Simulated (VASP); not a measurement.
CsRe:

```
Cs Re
1.0
     0.00000    3.42230    3.42230
     3.42230    0.00000    3.42230
     3.42230    3.42230    0.00000
Cs Re
1 1
Direct
  0.25000 0.25000 0.25000
  0.50000 0.50000 0.50000
```

The cell was built by a generator and needn't be a form met in nature.

Base run:

* Program: VASP 6.6.1
* Functional: RPBE
* Potentials or basis: VASP PAW PBE potentials, release 64 (Cs_sv, Re)
* Cutoff: 520 eV
* k mesh: 7 × 7 × 7
* Occupations: fermi-dirac, width 0.05 eV
* Spin: no spin polarisation

Its results: pressure 0.5 GPa.

Q: The run is repeated on the same cell with these changes: functional from RPBE to PW91. What comes out?

A: Pressure -0.9 GPa.

PW91 binds more tightly than RPBE, so the same cell stands under less pressure.

Caveats: the PAW data sets were made with another functional, which shifts forces and pressure a little.

Not every run made on this cell is shown here.

Wall time of the runs with 2 atoms in the input: PW91 band structure, 96 s; RPBE band structure, 96 s. They ran on one MPI rank of Intel Xeon Platinum 8259CL (Skylake/Cascade Lake). Each time covers all that its run computed. The hosts were shared, so the times are rough.
